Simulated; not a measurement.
Levels of theory for InGaAs2 (ordering on zincblende)

All numbers come from a PAW code. The cell comes from a prototype generator: it can be a known phase or a hypothetical one. No magnetic order is allowed.

The cell is InGaAs2 as one 8-atom ordering (R3m) on the zincblende lattice; cell and atoms were relaxed with r2SCAN. It is trigonal, R3m (No. 160); conventional cell a = 4.165 Å, c = 40.925 Å, 25.62 Å³ an atom. Ga has 4 As at 2.45–2.52 Å; Ga has 4 As at 2.46–2.52 Å; In has 4 As at 2.59–2.64 Å; In has 4 As at 2.59–2.63 Å; As has 4 Ga at 2.46–2.52 Å; As has 3 Ga at 2.52 Å and 1 In at 2.64 Å; As has 4 In at 2.59–2.63 Å; As has 1 Ga at 2.45 Å and 3 In at 2.59 Å.

Relaxed lattice by functional, symmetry kept:

| functional | k mesh | a (Å) | c (Å) | volume (Å³/atom) |
| --- | --- | --- | --- | --- |
| PBE | 6×6×6 | 4.223 | 41.429 | 26.66 |
| r2SCAN | 6×6×6 | 4.165 | 40.925 | 25.62 |

Gaps on the r2SCAN cell, each the least over its mesh and the special points:
```csv
level,k mesh,gap (eV),kind,edges,least direct gap (eV),rough cost
PBE,8×8×8,0,–,–,–,100 core-seconds
PBE+SOC,8×8×8,0.01,indirect,Γ–T (0.25) → Γ–T (0.10),0.07,8 core-minutes
r2SCAN,8×8×8,0.15,direct,Γ,0.15,2.7 core-minutes
HSE06,4×4×4,0.51,direct,Γ,0.51,18 core-minutes
```
All runs use a smearing of 0.02 eV.
Wave cutoffs: 420 eV, 500 eV (r2SCAN).
Points off the special ones are mesh points or PBE's searched band edges, reused at the other levels. Gaps under 0.1 eV (PBE+SOC) can't be told from a closed one: the bands may be in normal order or already inverted, which a gap's size doesn't show.
Costs come from shared machines and give only the order; PBE's includes the band path. The runs had 4 threads of Intel(R) Xeon(R) CPU @ 2.60GHz (Ice Lake), on a shared host.

The HSE06 gap is direct at Γ: 0.51 eV. The PBE+SOC gap is indirect, 0.01 eV (Γ–T (0.25 of the way from Γ) to Γ–T (0.10 of the way from Γ)), below the direct gap of 0.07 eV at Γ–T (0.25 of the way from Γ). (This is within a few times the smearing of 0.02 eV, so the filling near the edges can be smeared.)

The levels disagree on the kind of gap: direct with r2SCAN, HSE06; indirect with PBE+SOC; zero gap with PBE.

Only the levels marked +SOC include spin-orbit coupling.
